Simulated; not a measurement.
**Structure search for Al3CrN4**

Theory: DFT PBE, scalar-relativistic, plane waves, PAW. All cells share a 420 eV cutoff and Γ-centred k meshes spaced at most about 0.3 Å⁻¹ (about 0.25 or finer for metals, 2π included). Spin is collinear.

Energies over the elements count from the elements' standard structures at the same level (N₂ as a molecule), with no fitted energy shifts.

All energies are static (0 K, no zero-point motion). Only the structures computed here compete, so a lower one can exist. For metals, differences of a few meV/atom aren't resolved. Kohn–Sham gaps at this level usually fall short of measured ones. Another magnetic order may lie lower.

Invented guesses were relaxed alike, and ends that match in structure, energy and magnetic state were merged. ΔE counts from the first row. Coordination counts N atoms around Al and Cr (those within 1.25 times the shortest such distance or 1.15 times the sum of covalent radii, 1.27 where that leaves under three). The ends were matched against large subsets of the Crystallography Open Database and the Materials Project, so a missing match doesn't prove that a structure is unreported.

```csv
#,reached from,type and space group,atoms,Å³/atom,coordination,ΔE (meV/atom),gap on mesh (eV),moments,in databases
1,Al and Cr ordered on rock salt sites,I4/mmm (No. 139),8,8.6,"Al 6, Cr 6",0,0.11,"parallel, 2.3 μB",no match
2,Al and Cr ordered on rock salt sites,P4/mmm (No. 123),8,8.6,"Al 6, Cr 6",1,0.00,"parallel, 2.3 μB",no match
3,Al and Cr ordered on rock salt sites,Pm-3m (No. 221),8,8.6,"Al 6, Cr 6",7,0.17,"parallel, 2.3 μB",no match
4,Al and Cr ordered on zinc blende sites,P-43m (No. 215),8,10.9,"Al 4, Cr 4",17,0.00,"parallel, 2.2 μB",no match
```

The first two are tied within the noise. The first: Space group I4/mmm (No. 139), tetragonal, a = 4.110 Å, c = 8.182 Å. Al on a site of symmetry -4m2 is surrounded by 6 N at 2.05–2.06 Å; Al on a site of symmetry 4/mmm has 6 N at 2.01–2.06 Å; Cr has 6 N at 2.06–2.08 Å; around N on a site of symmetry mmm lie 4 Al at 2.05–2.06 Å and 2 Cr at 2.06 Å; around N on a site of symmetry 4mm lie 5 Al at 2.01–2.06 Å and 1 Cr at 2.08 Å. Its energy over the elements is −0.968 eV/atom. Whether it is stable depends on the other phases of the system, which aren't compared here. An observed structure of this formula, if there is one, may be missing.

```
CELL_PARAMETERS angstrom
-2.05506 2.05506 4.09103
2.05506 -2.05506 4.09103
2.05506 2.05506 -4.09103
ATOMIC_POSITIONS crystal
Al 0.25000 0.75000 0.50000
Al 0.75000 0.25000 0.50000
Al 0.50000 0.50000 0.00000
Cr 0.00000 0.00000 0.00000
N 0.00000 0.50000 0.50000
N 0.74601 0.74601 0.00000
N 0.50000 0.00000 0.50000
N 0.25399 0.25399 0.00000
```

The second: Space group P4/mmm (No. 123), tetragonal, a = 2.902 Å, c = 8.196 Å. Al on a site of symmetry 4/mmm is surrounded by 6 N at 2.02–2.05 Å; Al on a site of symmetry 4mm is surrounded by 6 N at 2.04–2.06 Å; Cr has 6 N at 2.05–2.08 Å; N on a site of symmetry 4mm is surrounded by 5 Al at 2.02–2.05 Å and 1 Cr at 2.08 Å; 2 more sites not described. Counting N atoms around Al and Cr, the first and the second both have Al 6, Cr 6. Cells relaxed within their symmetry can be saddle points.

```yaml
crystal:
  lattice:
    - [2.90199, 0.00000, 0.00000]
    - [0.00000, 2.90199, 0.00000]
    - [0.00000, 0.00000, 8.19624]
  atoms:
    - { symbol: Al, position: [0.00000, 0.00000, 0.00000] }
    - { symbol: Al, position: [0.50000, 0.50000, 0.24898] }
    - { symbol: Al, position: [0.50000, 0.50000, 0.75102] }
    - { symbol: Cr, position: [0.00000, 0.00000, 0.50000] }
    - { symbol: N, position: [0.00000, 0.00000, 0.24626] }
    - { symbol: N, position: [0.50000, 0.50000, 0.50000] }
    - { symbol: N, position: [0.00000, 0.00000, 0.75374] }
    - { symbol: N, position: [0.50000, 0.50000, 0.00000] }
```
